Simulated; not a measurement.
The numbers come from plane-wave PAW DFT: PBE, spin-orbit coupling, 420 eV, 8×8×8 Γ-centred k points, fermi-dirac occupations (width 0.1 eV). Nothing was relaxed.

Computed maps in the lattice plane spanned by b (left to right, 5.02 Å, 15 points from zero) and c (bottom to top, 5.02 Å, 15 points from zero), 60° apart, at height 0.625 along a. The fields are smooth PAW ones with compensation charges, not the true ones near nuclei.

Valence density. Digits on a logarithmic scale: 0 up to 0.03 e/Å³, each further digit a factor of 1.6, 9 from 1.3 e/Å³ up:
```
655555667899876
776556677777777
998766799987678
999976899998779
999997799999879
999998799999978
899998779999977
689998767999976
567887777778766
555667788876665
445556899997655
444456899999755
444455799999865
544445689999975
554445568999976
```

The cell is ZrIr₂. Which atoms lie within 0.2 Å of this plane, and where (fractions of b and c)?

Ir at (0.62, 0.62), Ir at (0.62, 0.12), Ir at (0.12, 0.62). The whole cell:
```xyz
6
Lattice="0.0000 3.5532 3.5532 3.5532 0.0000 3.5532 3.5532 3.5532 0.0000" Properties=species:S:1:pos:R:3 pbc="T T T"
Ir    4.4415    4.4415    4.4415
Ir    4.4415    2.6649    2.6649
Ir    2.6649    2.6649    4.4415
Ir    2.6649    4.4415    2.6649
Zr    0.0000    0.0000    0.0000
Zr    1.7766    1.7766    1.7766
```

The state carries no moments; the state need not be the lowest.

Origin: a known structure type with other elements, at an estimated volume, so it need not be a known compound. Caveats: atoms or cell far from equilibrium.

Run time: the run behind this (6 atoms in its input) needed 92 s on 2 threads (processor not recorded). The program was a development build.
